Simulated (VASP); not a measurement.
VASP 6.6.1 run: YN

INCAR

```
NSW = 0
SIGMA = 0.01
ENCUT = 520
NBANDS = 15
ISIF = 2
GGA = PS
LASPH = .FALSE.
LCHARG = .FALSE.
LWAVE = .FALSE.
PREC = Accurate
IBRION = -1
NELM = 120
EDIFF = 1E-7
ISMEAR = 0
LREAL = .FALSE.
```

KPOINTS

```
KPOINTS created by Atomic Simulation Environment
0
Gamma
10 10 10
0 0 0
```

POSCAR

```
Y  N
 1.0000000000000000
     0.0000000000000000    2.4480481424659373    2.4480481424659373
     2.4480481424659373    0.0000000000000000    2.4480481424659373
     2.4480481424659373    2.4480481424659373   -0.0000000000000000
 Y   N
   1   1
Cartesian
 -0.0000000000000000 -0.0000000000000000 -0.0000000000000000
  2.4480481424659368  2.4480481424659368  2.4480481424659368
```

The recommended PBE PAW datasets give the neutral cell 16 valence electrons.

Command

```
mpirun -np 1 vasp_std
```

Task: Predict the outcome of this run.

Result: It converged. Results: gap between bands v and c on the k mesh 0.12 eV; least direct gap on the k mesh 0.51 eV; pressure -4.1 GPa. Band v is the last that the valence electrons fill when counted band by band, and c is the next.

OSZICAR

```
N       E                     dE             d eps       ncg     rms          rms(c)
DAV:   1     0.498718612888E+02    0.49872E+02   -0.83219E+03  1434   0.107E+03
DAV:   2    -0.196618563676E+02   -0.69534E+02   -0.62899E+02  1919   0.228E+02
DAV:   3    -0.224618943637E+02   -0.28000E+01   -0.27829E+01  1769   0.382E+01
DAV:   4    -0.225077147399E+02   -0.45820E-01   -0.45802E-01  1705   0.501E+00
DAV:   5    -0.225084239321E+02   -0.70919E-03   -0.70919E-03  1732   0.524E-01    0.316E+01
DAV:   6    -0.194125797138E+02    0.30958E+01   -0.78222E+00  1557   0.233E+01    0.332E+01
DAV:   7    -0.191662058436E+02    0.24637E+00   -0.52827E-01  1796   0.630E+00    0.236E+01
DAV:   8    -0.191465460690E+02    0.19660E-01   -0.26353E-01  2003   0.443E+00    0.875E+00
DAV:   9    -0.191214662320E+02    0.25080E-01   -0.36221E-02  1889   0.198E+00    0.156E+00
DAV:  10    -0.191216261490E+02   -0.15992E-03   -0.44568E-03  1515   0.598E-01    0.391E-01
DAV:  11    -0.191215845739E+02    0.41575E-04   -0.30809E-04  1781   0.143E-01    0.280E-01
DAV:  12    -0.191215749930E+02    0.95809E-05   -0.17095E-05  1803   0.363E-02    0.809E-02
DAV:  13    -0.191215755441E+02   -0.55111E-06   -0.14195E-06  1509   0.122E-02    0.363E-03
DAV:  14    -0.191215756044E+02   -0.60308E-07   -0.26466E-07  1701   0.424E-03
   1 F= -.19121576E+02 E0= -.19121576E+02  d E =-.687049E-17
```

On sound settings PBEsol gives a gap of 0.12 eV on its mesh and a pressure of -4.1 GPa for the intended cell.

The VASP run behind this (2 atoms in its input) took 18 s of wall time on one MPI rank of Intel Xeon Platinum 8488C. The host was shared, so the time is rough.
